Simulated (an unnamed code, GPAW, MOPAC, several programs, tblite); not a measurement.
# What each method gives for NiTe2 (1T monolayer)

NiTe2 as a 1T monolayer, relaxed with r2SCAN in the unnamed code, was computed with several methods. In-plane lattice: a = 3.757 Å, b = 3.757 Å, γ = 120.0°; thickness between the outer nuclei 2.73 Å. Ni is surrounded by 6 Te at 2.56 Å; Te is surrounded by 3 Ni at 2.56 Å. No spin polarisation. The prototype was imposed, so other structures may be more stable.

```
Ni Te
1.0
     3.75654    0.00000    0.00000
    -1.87827    3.25326    0.00000
     0.00000    0.00000   30.22802
Ni Te
1 2
Direct
  0.00000 0.00000 0.29774
  0.33333 0.66667 0.34286
  0.66667 0.33333 0.25261
```
Two periodic directions, a and b.

Gaps and times are for a single point on this cell. Times are rough, from shared hosts (Arm Neoverse V2), and each method has its own mesh and cell size. PM7 (MOPAC) and PM6 (MOPAC): levels, charges or heat of formation failed a check of plausibility, so no values are given. PM6 (MOPAC), PM7 (MOPAC), GFN1-xTB (tblite), GFN2-xTB (tblite) treat a cluster of cells at its zone centre, which samples few k points: where these miss a band edge, the gap comes out too large for that reason alone. Gaps from k meshes are read at a limited set of points (mesh, symmetry points, PBE's band edges), so each method's own least gap may be somewhat smaller. xTB and the PM methods were fitted mostly to molecules, and can miss a solid's gap by electronvolts. Minimal bases can be far off for gaps. The open d shell was run without spin, which may not be the ground state of these methods, hybrids least of all. d marks a direct gap, i an indirect one (no mark: not told apart), a dash a value that wasn't computed or didn't pass its checks.

```json
{"method": "GFN1-xTB (tblite)", "kind": "tight binding", "gap (eV)": "0.08", "atoms computed": "27"}
{"method": "GFN2-xTB (tblite)", "kind": "tight binding", "gap (eV)": "0", "atoms computed": "27"}
{"method": "light PBE (260 eV and a coarse mesh)", "kind": "light plane-wave", "gap (eV)": "overlap 0.63", "atoms computed": "3", "processor time": "4 s"}
{"method": "PM7 (MOPAC)", "kind": "semi-empirical", "gap (eV)": "–", "atoms computed": "27"}
{"method": "PM6 (MOPAC)", "kind": "semi-empirical", "gap (eV)": "–", "atoms computed": "27"}
{"method": "PBE/single zeta (GPAW)", "kind": "small basis", "gap (eV)": "0.30 i", "atoms computed": "3"}
{"method": "PBE", "kind": "semilocal", "gap (eV)": "overlap 0.54", "atoms computed": "3", "processor time": "14 s"}
{"method": "r2SCAN", "kind": "semilocal", "gap (eV)": "overlap 0.45", "atoms computed": "3", "processor time": "37 s"}
```

With PBE and r2SCAN the bands overlap or touch, or nearly. Semilocal functionals can close a real gap, so this doesn't show a metal; small gaps of other methods may in turn close between the points read or with spin-orbit coupling, and the solid may be a semimetal.

No spin-orbit coupling is included; it can move band edges with weight on the heavy atoms by tenths of an eV.
